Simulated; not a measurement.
Method: DFT PBE, scalar-relativistic, plane waves, PAW. Settings: cutoff 420 eV, Γ-centred meshes spaced at most about 0.3 Å⁻¹, and about 0.25 Å⁻¹ or finer for metals (2π included), Gaussian smearing. No spin polarisation.

All energies are static (0 K, no zero-point motion).

Compare these two cells of Zn2S, each relaxed at this level.

A.

```
Zn S
1.0
     3.92552    0.00000    0.00000
    -1.96276    3.39960    0.00000
     0.00000    0.00000    8.98086
Zn S
4 2
Direct
  0.33333 0.66667 0.87445
  0.66667 0.33333 0.21802
  0.66667 0.33333 0.51014
  0.00000 0.00000 0.32621
  0.33333 0.66667 0.61084
  0.66667 0.33333 0.96034
```

B.

```
Zn S
1.0
     9.09035    0.00000    0.00000
     0.00000    3.99357    0.00000
     0.00000    0.00000    6.32714
Zn S
8 4
Cartesian
  8.1625 0.9984 0.1729
  5.4730 2.9952 3.3365
  3.6173 0.9984 2.9907
  0.9279 2.9952 6.1543
  9.0008 2.9952 2.0354
  4.4556 2.9952 1.1281
  4.6347 0.9984 5.1990
  0.0896 0.9984 4.2917
  7.5522 0.9984 2.4887
  6.0833 2.9952 5.6523
  3.0071 0.9984 0.6749
  1.5381 2.9952 3.8385
```

**Question.** Which is lower in energy, and by how much?

**Answer.** A is lower, by 55 meV/atom. A has space group P3m1 (No. 156), 20.0 Å³/atom and no gap on its mesh; B has space group Pnma (No. 62), 19.1 Å³/atom and a gap of 0.25 eV. Counting S atoms around Zn (those within 1.25 times the shortest such distance or 1.15 times the sum of covalent radii, 1.27 where that leaves under three; a plus sign parts nearer from farther groups; the shortest distance is added where it exceeds 1.18 times the sum of covalent radii; a slash parts the counts of unlike sites), A has Zn 1/3/4/3+3 from 3.4 Å and B has Zn 1/3. In A, Zn on its first site has 4 S at 2.37–2.39 Å and 12 Zn at 3.83–3.98 Å; around Zn on its second site lie 1 S at 2.31 Å, 3 Zn at 2.47 Å and 1 Zn at 2.62 Å; around S on its first site lie 4 Zn at 2.37–2.44 Å; 3 more sites not described. In B, Zn on its first site is surrounded by 1 S at 2.39 Å, 1 Zn at 2.43 Å, 4 Zn at 2.75–2.86 Å and 2 S at 3.00 Å; Zn on its second site has 3 S at 2.43–2.51 Å, 1 Zn at 2.43 Å, 2 Zn at 2.86 Å and 2 Zn at 3.02 Å; S has 4 Zn at 2.39–2.51 Å and 2 Zn at 3.00 Å. Origin: A, invented, then shaken at random and relaxed again; B, invented. The lowest form computed isn't among them: it has space group C2 (No. 5), 19.8 Å³/atom and lies 80 meV/atom below the best shown.

Weakly bound directions are ill-defined at this level, which has no dispersion term (Pnma), and this can change margins and order among such cells. Kohn–Sham gaps at this level usually fall short of measured ones. Cells relaxed within their symmetry can be saddle points. Some types were kept out of the candidates beforehand, so the set may lack a known form.
